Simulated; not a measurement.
**Formation energy of MgSe**

```
Mg Se
1.0
     0.00000    2.73611    2.73611
     2.73611    0.00000    2.73611
     2.73611    2.73611    0.00000
Mg Se
1 1
Direct
  0.00000 0.00000 0.00000
  0.50000 0.50000 0.50000
```

The cell comes from a relaxation on PAW files under the same functional, begun from a database entry that needn't be the ground state.

All numbers are r²SCAN results (scalar-relativistic) from the program, with a Γ-centred 9×9×9 k mesh, Fermi–Dirac smearing of 0.02 eV, no spin polarisation. Methods: LAPW: all electrons, basis error target 0.5 meV/atom; PAW: frozen-core files, cutoff 500 eV; crystal datasets: all electrons, by PAW datasets that the program makes for each cell.

The elements are taken as Mg hcp, Se trigonal Se, each relaxed on PAW files under the same functional and computed by the same method as the compound; zero-point and thermal terms are left out. The functional lacks long-range dispersion, which matters for the layered or molecular reference states.

The PAW files were made under PBE.

(1) Give the formation energy by each method, with the residual pressure at this cell and the LAPW gap.

(2) Give the LAPW value for one formula unit in kJ/mol.

Answers

(1) 

```csv
method,ΔE(formation) (eV/atom),P at this cell (GPa),gap (eV)
LAPW,-1.460,-0.03,2.48
PAW,-1.461,0.00,–
crystal datasets,-1.460,-0.02,–
```

(2) -1.460 eV/atom × 2 atoms × 96.485 kJ/(mol·eV) = -281.7 kJ/mol, at zero temperature and without zero-point motion.

Run times: 3 timed runs behind this (inputs of 2 atoms) needed 6.4 to 15 s of wall time each, on one thread of Arm Neoverse V1. Launch command: `dft run input.yaml --threads 1 --pin off --max-ram 2048MiB --backend cpu --events-out ev --progress --plain --runs-dir out`. The hosts were shared, so the times are rough. The program was a development build.
